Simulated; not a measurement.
**Property card for Pr$_{3}$Br$_{2}$**

All numbers below come from DFT PBE, scalar-relativistic, plane waves, PAW, and for the lanthanide a 4f-in-core norm-conserving potential.

Settings: cutoff 660 eV, Γ-centred mesh 12×12×4 on the computed 5-atom cell, Gaussian smearing of 0.10 eV; no spin polarisation.

The structure is relaxed at this level of theory with its symmetry kept, and needn't be the ground state of this composition.

```
CELL_PARAMETERS angstrom
3.75508 0.00000 0.00000
-1.87754 3.25199 0.00000
0.00000 0.00000 12.58675
ATOMIC_POSITIONS crystal
Pr 0.33333 0.66667 0.11533
Pr 0.00000 0.00000 0.50000
Pr 0.66667 0.33333 0.88467
Br 0.66667 0.33333 0.31751
Br 0.33333 0.66667 0.68249
```

| Item | Value |
| --- | --- |
| Space group | P-3m1 (No. 164) |
| Volume per atom | 207.4 bohr³ |
| Kohn–Sham band gap | none (metal) |
| Density of states at the Fermi level | 3.9 states/eV per cell |

Spin-orbit coupling is left out, which matters for the bands of heavy elements. Spin polarisation was left out, and a magnetic state may lie lower.

The cell was found from a structure generator's guess, not taken from experiment.

The lanthanide is trivalent by construction, without f bands, f moments or other valences.

Wall-clock times with 5 atoms in the input, where recorded: PBE single point, 1.7 min; PBE cell relaxation, 1.9 min. They ran on one thread of Arm Neoverse V1. This isn't a like-for-like benchmark. The hosts were shared, so the times are rough. The program was a development build.
